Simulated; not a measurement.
Sn3Te: from a trial structure to a relaxed crystal

Level of theory: DFT PBE, scalar-relativistic, plane waves, PAW.

The start puts Sn3Te on the Na3As structure type (P6_3/mmc, No. 194), with Te in place of As, Sn in place of Na, at a guessed volume.

The final relaxation ran on this input, with the default PAW datasets:

```yaml
crystal:
  lattice:
    - [5.4990173018, 0.0, 0.0]
    - [-2.7495086509, 4.7622886793, 0.0]
    - [0.0, 0.0, 9.6069190087]
  atoms:
    - { symbol: Sn, position: [0.0, 0.0, 0.25] }
    - { symbol: Sn, position: [0.0, 0.0, 0.75] }
    - { symbol: Sn, position: [0.3333333333, 0.6666666667, 0.5833] }
    - { symbol: Sn, position: [0.6666666667, 0.3333333333, 0.0833] }
    - { symbol: Sn, position: [0.3333333333, 0.6666666667, 0.9167] }
    - { symbol: Sn, position: [0.6666666667, 0.3333333333, 0.4167] }
    - { symbol: Te, position: [0.3333333333, 0.6666666667, 0.25] }
    - { symbol: Te, position: [0.6666666667, 0.3333333333, 0.75] }
basis:
  ecutwfc: 420
kpoints:
  mp_grid: { grid: [9, 9, 4] }
hamiltonian:
  xc: pbe
scf:
  occupations: { method: gaussian, width: 0.1 }
output:
  forces: true
  stress: true
  eigenvalues: true
relax:
  adjacent_minimum: "off"
  f_tol: 0.01
  max_steps: 80
  cell: { stress_tol: 0.05 }
```

It can be run as:

```bash
dft run input.yaml --threads 1 --pin off --backend cpu --events-out ev --progress --plain --runs-dir out  # memory cap (--max-ram) not shown
```

End of the output:

```
SCF converged after 5 iterations
Free energy (F): -50103.729313 eV
Harris-Foulkes:  -50103.729313 eV  (|F-HF|=1.46e-11)
Internal energy: -50103.715226 eV  (E = F + TS)
E sigma→0 (E₀):  -50103.722270 eV
Entropy (-TS):   -0.014087 eV (-1.761 meV/atom)
Fermi energy:    8.675864 eV
--- Per-component energies (eV) ---
  E_band       = -1203.962502
  E_kinetic    = 1471.300793
  E_local      = -8596.513318  (includes V_loc(G=0)·N_el)
  E_nonlocal   = -817.418344
  E_hartree    = 5195.916148
  E_xc         = -2543.164242
  E_vxc        = -781.922852  (∫ρ·V_xc dr)
  E_paw        = -34129.948322  (= ΣΔE_a)
  E_vpaw       = -2871.240337  (= ΣTr[D̂ρ^β])
  E_aug_tail   = -0.000395  (compensation charges beyond the density's cutoff)
  E_ewald      = -10683.887546
  E_smearing   = -0.014087  (= −TS)
  E_closure    = 0.000000  (closes the sum)
  Σ components = -50103.729313   (vs F -50103.729313, Δ=0.00e0)
--- Forces (eV/Å), atoms counted from 1 ---
  atom   1  Sn     0.00000000     0.00000000     0.00000000
  atom   2  Sn     0.00000000     0.00000000     0.00000000
  atom   3  Sn     0.00000000     0.00000000     0.00029963
  atom   4  Sn     0.00000000     0.00000000     0.00029963
  atom   5  Sn     0.00000000     0.00000000    -0.00029963
  atom   6  Sn     0.00000000     0.00000000    -0.00029963
  atom   7  Te     0.00000000     0.00000000     0.00000000
  atom   8  Te     0.00000000     0.00000000     0.00000000
  max |Σ_I F_I| component: 5.55e-17 eV/Å
--- Stress (GPa, compression-positive) ---
       -0.004947       0.000000       0.000000
        0.000000      -0.004947       0.000000
        0.000000       0.000000      -0.000084
  P = ⅓ Tr σ = -0.0033 GPa (-0.033 kbar)
--- Relaxed structure (11 steps of the walk, 10 accepted, 2 SCFs on fresh bases) ---
  F+E_penalty+E_count = -50103.72931331 eV   max|allowed force component| = 2.996e-4 eV/Å   (the final SCF, on the basis selected at the relaxed cell)
  cell:  # Å, volume = 261.4229 Å³
    - [5.306926, 0.0, 0.0]
    - [-2.653463, 4.595933, 0.0]
    - [0.0, 0.0, 10.718324]
  atoms:
    - { symbol: Sn, position: [0.000000, 0.000000, 0.25] }
    - { symbol: Sn, position: [0.000000, 0.000000, 0.750000] }
    - { symbol: Sn, position: [0.333333, 0.666667, 0.536366] }
    - { symbol: Sn, position: [0.666667, 0.333333, 0.036366] }
    - { symbol: Sn, position: [0.333333, 0.666667, 0.963634] }
    - { symbol: Sn, position: [0.666667, 0.333333, 0.463634] }
    - { symbol: Te, position: [0.333333, 0.666667, 0.25] }
    - { symbol: Te, position: [0.666667, 0.333333, 0.750000] }
```

Total energies depend on the potentials used, so only differences within one code and one set of settings carry meaning.

The result has space group P6_3/mmc (No. 194). Around Sn on Wyckoff site b (2 atoms of the primitive cell) lie 3 Te at 3.06 Å; Sn on Wyckoff site f (4 atoms of the primitive cell) is coordinated by 1 Te at 3.07 Å and 3 Sn at 3.16 Å; Te is coordinated by 5 Sn at 3.06–3.07 Å and 6 Sn at 3.83 Å.

Against the elements it lies at 0.18 eV/atom. Energies over the elements count from the elements' standard structures at the same level, with no empirical corrections.

The k mesh leaves about 4 meV/atom of noise in metals. Spin–orbit coupling is left out.

Symmetry constrained the relaxation, so the result can be a saddle point.

Time and hardware: 4 timed runs behind this (inputs of 2 to 8 atoms) took 6.6 s to 7.6 min of wall time each, on one thread (processor not recorded). Of these: PBE single point, 13 s; PBE cell relaxation, 7.6 min. This isn't a like-for-like benchmark. The program was a development build.
